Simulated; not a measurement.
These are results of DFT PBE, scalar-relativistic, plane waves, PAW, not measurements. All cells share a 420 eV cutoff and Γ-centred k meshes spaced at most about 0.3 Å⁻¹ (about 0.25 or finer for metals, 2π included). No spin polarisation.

Temperature and zero-point effects are left out.

Question: Order these relaxed structures of Al2Cl2F by energy, lowest first, with the energy over the lowest of them.
1.

```
Al Cl F
1.0
     5.40745    0.00000    0.00000
    -2.70372    4.68299    0.00000
     0.00000    0.00000    7.03267
Al Cl F
2 2 1
Direct
  0.00000 0.00000 0.24982
  0.00000 0.00000 0.75018
  0.33333 0.66667 0.50000
  0.66667 0.33333 0.50000
  0.00000 0.00000 0.50000
```

2.

```
Al Cl F
1.0
     2.19712    1.26851    5.80876
    -2.19712    1.26851    5.80876
     0.00000   -2.53701    5.80876
Al Cl F
2 2 1
Direct
  0.89296 0.89296 0.89296
  0.10705 0.10705 0.10705
  0.40451 0.40451 0.40451
  0.59549 0.59549 0.59549
  0.00000 0.00000 0.00000
```

3.

```
Al Cl F
1.0
     4.58689    0.00000    0.00000
     0.00000    4.58689    0.00000
     0.00000    0.00000    4.74294
Al Cl F
2 2 1
Cartesian
  0.0000 2.2934 2.3715
  2.2934 0.0000 2.3715
  0.0000 2.2934 0.0000
  2.2934 0.0000 0.0000
  0.0000 0.0000 2.3715
```

4.

```
Al Cl F
1.0
     5.13652    0.00000    0.00000
     0.00000    5.13652    0.00000
     0.00000    0.00000    6.24571
Al Cl F
2 2 1
Direct
  0.50000 0.50000 0.69837
  0.50000 0.50000 0.30163
  0.00000 0.50000 0.50000
  0.50000 0.00000 0.50000
  0.50000 0.50000 0.00000
```

5.

```
Al Cl F
1.0
    -2.53176    2.53176    4.58559
     2.53176   -2.53176    4.58559
     2.53176    2.53176   -4.58559
Al Cl F
2 2 1
Direct
  0.75000 0.25000 0.50000
  0.25000 0.75000 0.50000
  0.67581 0.67581 0.00000
  0.32419 0.32419 0.00000
  0.00000 0.00000 0.00000
```

Answer: 2 (0 meV/atom), 4 (141 meV/atom), 3 (163 meV/atom), 5 (586 meV/atom), 1 (663 meV/atom). Forms: cell 2 R-3m; cell 4 P4/mmm; cell 3 P4/mmm; cell 5 I4/mmm; cell 1 P6/mmm. Counting Cl or F atoms around Al (for each partner element, those within 1.25 times its shortest distance or 1.15 times the sum of covalent radii, where it is the nearest in units of that sum or under 1.3; a plus sign parts groups by distance over the sum of covalent radii): cell 2 has Al 4; cell 4 has Al 1+4; cell 3 has Al 2+2; cell 5 has Al 4; cell 1 has Al 1. All come from invented guesses.

For metals, differences of a few meV/atom aren't resolved. No dispersion correction is applied, so the spacing and binding between layers, chains or molecules are poorly described (R-3m, P4/mmm at 33.0 Å³/atom, I4/mmm, P6/mmm), and this can change margins and order among such cells. In R-3m, P4/mmm at 33.0 Å³/atom, P4/mmm at 20.0 Å³/atom, I4/mmm, P6/mmm an odd number of electrons in the primitive cell allows no gap without spin; a larger cell or a magnetic state could open one. A magnetic state wasn't ruled out in cells without spin, among them R-3m, P4/mmm at 33.0 Å³/atom, P4/mmm at 20.0 Å³/atom, I4/mmm, P6/mmm. Cells relaxed within their symmetry can be saddle points. Some structure types and database cells were kept out of the candidates from the start, so a known form may be missing.
